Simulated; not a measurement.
# Forms of GaTe3S: one energy to predict

Computed with an electronic-structure code, DFT PBE, scalar-relativistic, plane waves, PAW. Settings: cutoff 420 eV, Γ-centred meshes spaced at most about 0.3 Å⁻¹, and about 0.25 Å⁻¹ or finer for metals (2π included), Gaussian smearing. No spin polarisation.

All energies are static (0 K, no zero-point motion). Rows are sorted by volume; energies count from the lowest form computed. Coordination counts Ga or Te atoms around S (for each partner element, those within 1.25 times its shortest distance or 1.15 times the sum of covalent radii, where it is the nearest in units of that sum or under 1.3; a plus sign parts groups by distance over the sum of covalent radii; the shortest distance is added where it exceeds 1.18 times the sum of covalent radii).

```csv
row,form,source,atoms,coordination,V (Å³/atom),gap on mesh (eV),ΔE (meV/atom)
1,Pmmm,invented,5,S 2,26.5,0,79
2,Pm-3m,invented,5,S 12 from 3.8 Å,30.2,0,585
3,"antiperovskite type, Pm-3m",invented,5,S 6,30.4,0,?
4,P4mm,invented,5,S 4,34.2,0,0
5,P4mm,invented,5,S 4+1 from 2.9 Å,37.0,0,150
```

The cell of row 3:

```
CELL_PARAMETERS angstrom
5.33626 0.00000 0.00000
0.00000 5.33626 0.00000
0.00000 0.00000 5.33626
ATOMIC_POSITIONS crystal
Ga 0.00000 0.00000 0.00000
Te 0.00000 0.50000 0.50000
Te 0.50000 0.00000 0.50000
Te 0.50000 0.50000 0.00000
S 0.50000 0.50000 0.50000
```

**Question.** How far above the lowest form does the open row lie?

**Answer.** 227 meV/atom, which puts it above row 5 and below row 2. Counting Ga or Te atoms around S, row 3 has S 6 and the lowest form (row 4) has S 4.

An observed structure of this formula, if there is one, may be missing.

No dispersion correction is applied, so the spacing and binding between layers, chains or molecules are poorly described (P4mm at 37.0 Å³/atom), and this can change margins and order among such cells. Spin–orbit coupling, which can matter for Te, is left out. In P4mm at 34.2 Å³/atom, Pmmm, P4mm at 37.0 Å³/atom, Pm-3m at 30.4 Å³/atom, Pm-3m at 30.2 Å³/atom an odd number of electrons in the primitive cell allows no gap without spin; a larger cell or a magnetic state could open one. Even the lowest of the cells shown lies +0.14 eV/atom against the elements. Cells relaxed within their symmetry can be saddle points. Some candidate types were left out of the draw beforehand, so a known form may be missing.
